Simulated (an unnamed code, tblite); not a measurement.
Al₃Sb₂P: GFN1-xTB, run from Python

These are simulated results from tblite 0.8.0, not measurements. The cell was built from a prototype and was relaxed with r2SCAN in plane waves (unnamed code). It may be hypothetical. All runs are without spin polarisation.

The symmetry is Imm2 (No. 44, orthorhombic); a = 4.199 Å, b = 12.597 Å, c = 5.930 Å in the conventional setting, 26.14 Å³ an atom. Around P lie 4 Al at 2.38–2.45 Å; around Al lie 2 P at 2.45 Å and 2 Sb at 2.66 Å; around Sb lie 4 Al at 2.64–2.67 Å; around Al lie 1 P at 2.38 Å and 3 Sb at 2.64–2.67 Å.

tblite solves periodic systems at the zone centre alone, so the script builds a cluster of 2×1×2 conventional cells (48 atoms), which folds in a coarse mesh of k points.

run.py reads:

```python
import json
from ase import Atoms
from ase.build import make_supercell
from ase.units import Bohr, GPa, Hartree
from tblite.interface import Calculator

atoms = Atoms(['P', 'Al', 'Sb', 'Al', 'Sb', 'Al'],
              cell=[[-2.09934921, 6.29867293, 2.96489056], [2.09934921, -6.29867293, 2.96489056], [2.09934921, 6.29867293, -2.96489056]],
              scaled_positions=[[0.002899338, 0.002899338, 0.0], [0.216588835, 0.716588835, 0.5], [0.333256004, -0.002063013, 0.335319017], [0.614239379, 0.767318926, 0.846920453], [0.66261797, -0.002063013, 0.664680983], [0.920398473, 0.767318926, 0.153079547]],
              pbc=True)
cluster = make_supercell(atoms, [[0, 2, 2], [1, 0, 1], [2, 2, 0]])
calc = Calculator('GFN1-xTB', cluster.numbers, cluster.positions / Bohr, lattice=cluster.cell[:] / Bohr, periodic=cluster.pbc)
calc.set('temperature', 0.02 / Hartree)
calc.set('max-iter', 150)
res = calc.singlepoint()
levels = res.get('orbital-energies') * Hartree
nv = round(res.get('orbital-occupations').sum() / 2)
cells = len(cluster) // len(atoms)
out = {'energy_per_cell': res.get('energy') * Hartree / cells, 'homo': levels[nv - 1], 'lumo': levels[nv],
       'stress': (-res.get('virial') * Hartree / cluster.get_volume() / GPa).tolist(), 'charges': res.get('charges')[:len(atoms)].tolist(), 'electrons': 2 * nv / cells}
json.dump(out, open('results.json', 'w'))
for key, value in out.items():
    print(key, value)
```

Command: `python run.py`.

The log:

```
------------------------------------------------------------
  cycle        total energy    energy error   density error
------------------------------------------------------------
      1     -91.73424026648  -9.1711283E+01   4.4957796E-01
      2     -78.31299365857   1.3421247E+01   6.1779079E-01
      3     -93.09246333787  -1.4779470E+01   2.7276068E-01
      4     -93.78321821674  -6.9075488E-01   1.2928581E-01
      5     -94.09523853715  -3.1202032E-01   1.1873534E-02
      6     -93.98928606916   1.0595247E-01   4.1976146E-02
      7     -94.09316799375  -1.0388192E-01   1.0788585E-02
      8     -94.09568960931  -2.5216156E-03   5.0325744E-03
      9     -94.09750882410  -1.8192148E-03   1.0641956E-03
     10     -94.09699248828   5.1633582E-04   3.2564763E-03
     11     -94.09703738703  -4.4898757E-05   3.1069726E-03
     12     -94.09744357343  -4.0618639E-04   1.2999985E-03
     13     -94.09745440595  -1.0832520E-05   1.3703961E-03
     14     -94.09749389740  -3.9491452E-05   9.9702597E-04
     15     -94.09752420543  -3.0308035E-05   6.0777980E-04
     16     -94.09753752351  -1.3318074E-05   3.2278249E-04
     17     -94.09754206381  -4.5403028E-06   1.1730720E-04
     18     -94.09754256743  -5.0362361E-07   6.1061301E-05
     19     -94.09754275368  -1.8625144E-07   3.2122734E-06
------------------------------------------------------------

energy_per_cell -320.0655699768609
homo -7.866588886449469
lumo -7.8105217244374945
stress [[-1.580746176078659, 4.5282347939445515e-08, 1.1934947810148666e-08], [4.528234801992128e-08, -3.2308470558530935, 1.7949865729746903e-06], [1.1934948328368509e-08, 1.7949865730278401e-06, -5.065943168927146]]
charges [-0.1460919231866344, -0.008038007044906037, 0.1707484325694581, -0.09367581098510497, 0.1707656189679218, -0.09367677448072231]
electrons 24.0
```

The cycle table is in hartree for the whole cluster, and the lines after it are in eV (the energy for one cell). The printed stress is in GPa and positive in compression, and the pressure is its mean diagonal.

GFN1-xTB gives a level spacing of 0.06 eV, too small to call a gap. On the same cell, plane-wave PBE (unnamed code, 8×8×8 k points and the special points) gives a gap of 0.90 eV and r2SCAN a gap of 1.17 eV; on shared hosts these took about 88 and 150 core-seconds on the 6-atom cell. Spin-orbit coupling, left out in all these runs, can cut or reorder the gap by tenths of an eV, up to about 1 eV with Pb or Bi. This method closes a gap that PBE finds, a failure in kind.

The same script was run on cells scaled at fixed shape and fractional coordinates:

```json
{"volume (Å³/atom)": "23.00", "energy (meV/atom)": "16.5", "pressure (GPa, positive in compression)": "6.30", "gap (eV)": "0.08"}
{"volume (Å³/atom)": "24.57", "energy (meV/atom)": "-14.9", "pressure (GPa, positive in compression)": "0.52", "gap (eV)": "0.07"}
{"volume (Å³/atom)": "26.14", "energy (meV/atom)": "0.0", "pressure (GPa, positive in compression)": "-3.29", "gap (eV)": "0.06"}
{"volume (Å³/atom)": "27.70", "energy (meV/atom)": "45.4", "pressure (GPa, positive in compression)": "-5.81", "gap (eV)": "0.05"}
{"volume (Å³/atom)": "29.27", "energy (meV/atom)": "111.1", "pressure (GPa, positive in compression)": "-7.48", "gap (eV)": "0.04"}
```

A Birch-Murnaghan fit puts the minimum at 24.75 Å³/atom, 5.3 % below the given cell, with a bulk modulus of 70.1 GPa at fixed shape.

xTB was fitted mostly to molecules, and a small cluster samples few k points, so gaps, pressures and kinks along a curve can be far from a solid's.

No spin-orbit coupling is included; it can move band edges with weight on the heavy atoms by tenths of an eV.
